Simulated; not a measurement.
# SiO2: a bulk modulus from differences

It was reached by relaxing an invented guess, and it needn't be the stable form of this composition.

These are results of DFT PBE+D3(BJ), scalar-relativistic, plane waves, PAW, not measurements. Settings of the last relaxation (6-atom cell): 420 eV, 10×10×4 k points, Gaussian smearing of 0.02 eV, no spin polarisation.

```cif
data_structure
_symmetry_space_group_name_H-M 'C2/m'
_symmetry_Int_Tables_number 12
_cell_length_a 4.6538
_cell_length_b 2.6869
_cell_length_c 9.3146
_cell_angle_alpha 90.000
_cell_angle_beta 99.855
_cell_angle_gamma 90.000
_cell_volume 114.75
loop_
_atom_site_label
_atom_site_type_symbol
_atom_site_symmetry_multiplicity
_atom_site_Wyckoff_symbol
_atom_site_fract_x
_atom_site_fract_y
_atom_site_fract_z
_atom_site_occupancy
Si1 Si 4 i 0.41711 0.00000 0.24930 1
O1 O 4 i 0.71629 0.00000 0.14959 1
O2 O 4 i 0.61793 0.50000 0.34906 1
```

The cell was set to several volumes, with shape and atoms relaxed at each where symmetry leaves them free. Pressure is positive in compression, and energies count from the lowest row.

```csv
row,V (Å³/atom),P (GPa),ΔE (meV/atom),gap on mesh (eV)
1,8.415,10.75,29.9,6.36
2,8.702,6.60,14.5,6.28
3,8.989,?,?,?
4,9.276,1.44,1.2,6.17
5,9.563,0.01,0.0,6.15
6,9.850,-0.92,0.9,6.16
7,10.137,-1.46,3.0,6.17
```

Task: Find B = −V·ΔP/ΔV from rows 4 and 6 and from rows 1 and 2, and from the two its slope B′ and its value B0 at zero pressure.

Result: Rows 4 and 6 give −(9.276 + 9.850)/2 × (-0.92 − (1.44))/(9.850 − 9.276) = 39.3 GPa at a mean pressure of 0.26 GPa. Rows 1 and 2 give −(8.415 + 8.702)/2 × (6.60 − (10.75))/(8.702 − 8.415) = 123.8 GPa at a mean pressure of 8.68 GPa. So B′ = (123.8 − 39.3)/(8.68 − (0.26)) = 10.04 and B0 = 39.3 − 10.04 × (0.26) = 36.7 GPa. A third-order Birch–Murnaghan fit to all the energies gives B0 = 38.6 GPa and B′ = 14.4.

Task: Estimate the pressure and energy of row 3.

Result: From row 5, V0 = 9.563 × (1 + (0.01)/36.7) = 9.566 Å³/atom. Murnaghan's form P = (B0/B′)·[(V0/V)^B′ − 1] gives (36.7/10.04) × [(9.566/8.989)^10.04 − 1] = 3.17 GPa; the computed pressure is 3.57 GPa, so the estimate is off by -0.40 GPa. The work of compression from row 4, with the mean of the two pressures, gives ΔE = 1.2 + (3.17 + 1.44)/2 × (9.276 − 8.989)/160.2 × 1000 = 5.3 meV/atom (1 eV/Å³ = 160.2 GPa); the computed value is 5.5 meV/atom.

Task: Fit the gap against pressure through the other rows and estimate it at the computed pressure of row 3.

Result: Over the 6 rows the mean pressure is 2.7367 GPa and the mean gap is 6.215 eV. The sums of products of deviations are S_xx = 119.2 and S_xy = 2.039, so the slope is 2.039/119.2 = 0.01711 (r = 0.98, rms misfit 0.02 eV). At 3.57 GPa the line gives 6.215 + (0.01711) × (3.57 − 2.7367) = 6.23 eV. The computed value is 6.21 eV, so the line is off by +0.02 eV, no more than the largest miss among the fitted rows (0.03 eV).

Kohn–Sham gaps at this level usually fall short of measured ones. All volumes keep the k mesh of the relaxed cell. This cell was reached by moving the atoms of another relaxed cell at random and relaxing again, last within the group found; it had no such test of its own.

Wall time of the runs with 6 atoms in the input, where recorded: PBE+D3(BJ) fixed-volume relaxation (6 runs), 30 to 58 s each; PBE+D3(BJ) cell relaxation, 78 s. They ran on one thread of Intel Xeon 6975P-C (Granite Rapids). Launch command: `dft run input.yaml --threads 1 --pin off --max-ram 2560MiB --backend cpu --events-out ev --progress --plain --runs-dir out`. Each time covers all that its run computed. The hosts were shared, so the times are rough. The program was a development build.
